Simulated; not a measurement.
# Run, Cs₂PbCl₆

Input file of the program:

```yaml
crystal:
  lattice:
    - [0.0, 5.215476, 5.215476]
    - [5.215476, 0.0, 5.215476]
    - [5.215476, 5.215476, 0.0]
  atoms:
    - { symbol: Cs, position: [0.25, 0.25, 0.25] }
    - { symbol: Cs, position: [0.75, 0.75, 0.75] }
    - { symbol: Cl, position: [0.76, 0.24, 0.24] }
    - { symbol: Cl, position: [0.24, 0.76, 0.24] }
    - { symbol: Cl, position: [0.24, 0.76, 0.76] }
    - { symbol: Cl, position: [0.76, 0.24, 0.76] }
    - { symbol: Cl, position: [0.24, 0.24, 0.76] }
    - { symbol: Cl, position: [0.76, 0.76, 0.24] }
    - { symbol: Pb, position: [0.0, 0.0, 0.0] }
  symmetry: { tolerance: 0.0003 }
kpoints:
  mp_grid: { grid: [4, 4, 4], shift: [0, 0, 0] }
  band_path:
    path:
      - [0.375, 0.375, 0.75]
      - [0.0, 0.0, 0.0]
      - [0.5, 0.5, 0.5]
      - [0.5, 0.25, 0.75]
      - [0.5, 0.0, 0.5]
    npoints: 13
magnetization:
  spin_polarized: false
scf:
  occupations: { method: fermi_dirac }
  lower_state_search: "off"
  max_iter: 200
hamiltonian:
  pseudopotentials: { kind: paw }
  xc: r2scan
basis:
  ecutwfc: 500
  fft_grid_basis: typed
output:
  forces: true
  stress: true
  eigenvalues: true
  bader: true
  populations: true
  elf: true
  write_potential: true
  volumetric_format: npy
  dos:
    e_range: [-12, 8]
    de: 0.05
    projected: { site_lists: { Cl: [Cl], Cs: [Cs], Pb: [Pb] } }
checkpoint:
  read: saved_state
```

The run starts from an earlier solution of this cell. 

Parts of the output:

```
SCF iter   1: F=-29808.2608 eV  Δρ=2.48e-4  dr2=1.08e-4  dr2_τ=9.21e-5
SCF iter   2: F=-29808.2609 eV  Δρ=1.33e-4  dr2=3.54e-5  dr2_τ=1.09e-5
SCF iter   3: F=-29808.2608 eV  Δρ=2.33e-5  dr2=1.80e-6  dr2_τ=1.94e-7
SCF iter   4: F=-29808.2608 eV  Δρ=7.55e-6  dr2=2.18e-7  dr2_τ=2.05e-8
SCF iter   5: F=-29808.2608 eV  Δρ=1.83e-6  dr2=1.81e-8  dr2_τ=1.56e-9
Free energy (F): -29808.2608 eV
Harris-Foulkes:  -29808.2608 eV  (|F-HF|=3.71e-9)
Internal energy: -29808.2608 eV  (E = F + TS)
E sigma→0 (E₀):  -29808.2608 eV
Entropy (-TS):    0.0000 eV (-0.003 meV/atom)
Fermi energy:    3.0261 eV
--- Per-component energies (eV) ---
  E_band       = -379.0583
  E_kinetic    = 1542.2715
  E_local      = -3863.6578  (includes V_loc(G=0)·N_el)
  E_nonlocal   = 584.6882
  E_hartree    = 1444.7419
  E_xc         = -1154.9767
  E_vxc        = -1224.7021  (∫ρ·V_xc dr)
  E_paw        = -24631.2618  (= ΣΔE_a)
  E_vpaw       = -373.1868  (= ΣTr[D̂ρ^β])
  E_aug_tail   = 0.0003  (compensation charges beyond the density's cutoff)
  E_vtau       = 66.0435  (kinetic-family band-sum trace: ∫τ·v_τ [+ j·A + Jᵃ·Aᵃ] dr)
  E_ewald      = -3730.3131
  E_core_change = 0.2468  (= ΣΔE_core)
  E_smearing   =  0.0000  (= −TS)
--- Forces (eV/Å), atoms counted from 1 ---
  atom   1  Cs     0.0000     0.0000     0.0000
  atom   2  Cs     0.0000     0.0000     0.0000
  atom   3  Cl     0.4262     0.0000     0.0000
  atom   4  Cl     0.0000     0.4262     0.0000
  atom   5  Cl    -0.4262     0.0000     0.0000
  atom   6  Cl     0.0000    -0.4262     0.0000
  atom   7  Cl     0.0000     0.0000     0.4262
  atom   8  Cl     0.0000     0.0000    -0.4262
  atom   9  Pb     0.0000     0.0000     0.0000
--- Stress (GPa, compression-positive) ---
        1.5636       0.0000       0.0000
        0.0000       1.5636       0.0000
        0.0000       0.0000       1.5636
  P = ⅓ Tr σ = 1.5636 GPa (15.636 kbar)
--- Löwdin populations: 9 sites ---
  site symbol       q [e]
     0     Cs      8.2067
     1     Cs      8.2067
     2     Cl      7.4059
     3     Cl      7.4059
     4     Cl      7.4059
     5     Cl      7.4059
     6     Cl      7.4059
     7     Cl      7.4059
     8     Pb     12.8386
  spilling = 0.0042 (of n_electrons = 74.0000)
--- Bader charges: 9 sites ---
  site symbol  charge [e]  shift [e]
     0     Cs      0.8848     0.0000
     1     Cs      0.8848     0.0000
     2     Cl     -0.5925     0.0001
     3     Cl     -0.5925     0.0001
     4     Cl     -0.5925     0.0001
     5     Cl     -0.5925     0.0001
     6     Cl     -0.5925     0.0001
     7     Cl     -0.5925     0.0001
     8     Pb      1.7852     0.0005
```

Origin: a known structure type with other elements, at an estimated volume, so it need not be a known compound.

The run behind this (9 atoms in its input) needed 60 s of wall time on one thread (processor not recorded). The program was a development build.
